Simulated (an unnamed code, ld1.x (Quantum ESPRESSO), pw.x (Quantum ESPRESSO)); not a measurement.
Equation-of-state test of one TM potential (aluminium)

Al, norm-conserving Troullier–Martins (Kleinman–Bylander form), made with ld1.x (Quantum ESPRESSO) 7.5 (PBE, scalar-relativistic). Core [Ne], reference 3s2 3p1. Waves: 3p (bound): rc 2.10 bohr; 3d channel at -0.05 Ry: rc 2.30 bohr; 3s (bound): rc 2.25 bohr. Local part: the s channel. Core correction: a·sin(br)/r model core inside 1.45 bohr.

Crystal test: bcc Al in pw.x 7.5, no spin, 14³ k-points, Fermi–Dirac smearing 0.01 Ry, cutoffs 50/200 Ry. The reference is all-electron LAPW (unnamed code) with the same functional, mesh and smearing; V0 and B0 come from Birch–Murnaghan fits to the pressures at five volumes. Errors are pseudo minus all-electron; Δ is the rms difference of the E(V) curves that follow from these fits, minima aligned, over ±6 % about the mean V0. Mesh and smearing are coarse, so the numbers serve the comparison and aren't converged zero-temperature values; the lattice is a test structure that the element need not adopt.

```
V (Å³/atom)  P all-electron (GPa)  P pseudo (GPa)
     16.098                  4.02            2.97
     16.521                  1.91            0.96
     16.945                  0.07           -0.79
     17.369                 -1.53           -2.32
     17.792                 -2.94           -3.66
```

All-electron: a0 = 3.237 Å (V0 = 16.96 Å³/atom), B0 = 68.4 GPa.

Pseudopotential: mean pressure error (GPa): -0.87; a0 (Å): 3.223; a0 error (%): -0.43; B0 error (%): +0.7; Δ (meV/atom): 3.3.

Question: At the middle volume, how do free energy and pressure move when the wave cutoff is lowered (ecutrho kept at four times it)?

Answer:

| cutoff (Ry) | shift of F (meV/atom) | shift of P (GPa) |
| --- | --- | --- |
| 22 | +15.9 | -0.49 |
| 30 | +3.9 | -0.09 |
| 40 | +1.9 | -0.04 |

The run at the middle volume (104 k-points, 6 iterations) took about 5.9 s on one core of a shared host (Neoverse-V1, 32 threads, 247 GiB, load 12).
